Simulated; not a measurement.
Level of theory: DFT PBE, scalar-relativistic, plane waves, PAW. Settings: cutoff 420 eV, Γ-centred meshes spaced at most about 0.3 Å⁻¹, and about 0.25 Å⁻¹ or finer for metals (2π included), Gaussian smearing. Spin is collinear in cells that carry moments; the others ran without spin or lost their moments.

Each guess is relaxed in cell and atoms at zero pressure, on a coarse mesh first where it starts far from rest and then on a converged one. The steps can't lower the symmetry of the start, but it can rise. Energies are static (0 K, no zero-point motion).

Two unrelaxed guesses for YVC4N4:

Guess 1. (collinear spin from parallel moments)

```
CELL_PARAMETERS angstrom
6.10086 0.00000 0.00000
0.00000 6.10086 0.00000
0.00000 0.00000 6.10086
ATOMIC_POSITIONS crystal
Y 0.00000 0.00000 0.00000
V 0.50000 0.50000 0.50000
C 0.19930 0.19930 0.19930
C 0.19930 0.80070 0.80070
C 0.80070 0.19930 0.80070
C 0.80070 0.80070 0.19930
N 0.31002 0.31002 0.31002
N 0.31002 0.68998 0.68998
N 0.68998 0.31002 0.68998
N 0.68998 0.68998 0.31002
```

Guess 2. (collinear spin from parallel moments)

```
CELL_PARAMETERS angstrom
6.11645 0.00000 0.00000
0.00000 6.11645 0.00000
0.00000 0.00000 6.11645
ATOMIC_POSITIONS crystal
Y 0.50000 0.50000 0.50000
V 0.00000 0.00000 0.00000
C 0.18095 0.18095 0.18095
C 0.18095 0.81905 0.81905
C 0.81905 0.18095 0.81905
C 0.81905 0.81905 0.18095
N 0.29139 0.29139 0.29139
N 0.29139 0.70861 0.70861
N 0.70861 0.29139 0.70861
N 0.70861 0.70861 0.29139
```

Question: Do they relax into the same structure? If not, which is lower?

Answer: No. Guess 2 ends lower, by 115 meV/atom. Guess 1: P-43m at 22.7 Å³/atom → P-43m at 26.2 Å³/atom; Guess 2: P-43m at 22.9 Å³/atom → P-43m at 24.5 Å³/atom. The shortest distance is 1.18 Å (C–N) in the end of guess 1 and 1.19 Å (C–N) in the end of guess 2. End of guess 1. Conventional cell: a = 6.397 Å. Y has 4 C at 2.39 Å; V is surrounded by 4 N at 1.97 Å; C is surrounded by 1 N at 1.18 Å and 1 Y at 2.39 Å; N has 1 C at 1.18 Å and 1 V at 1.97 Å. End of guess 2. Conventional cell: a = 6.253 Å. Around Y lie 4 N at 2.24 Å; around V lie 4 C at 1.98 Å; around C lie 1 N at 1.19 Å and 1 V at 1.98 Å; around N lie 1 C at 1.19 Å and 1 Y at 2.24 Å.

Ends held by symmetry can be saddle points. Even the lowest of the cells shown lies +0.05 eV/atom against the elements. In such compounds of V a zero gap at this level may well be an artefact, since no Hubbard U is applied. Another magnetic order may lie lower. Some types were kept out of the candidates beforehand, so the set may lack a known form.
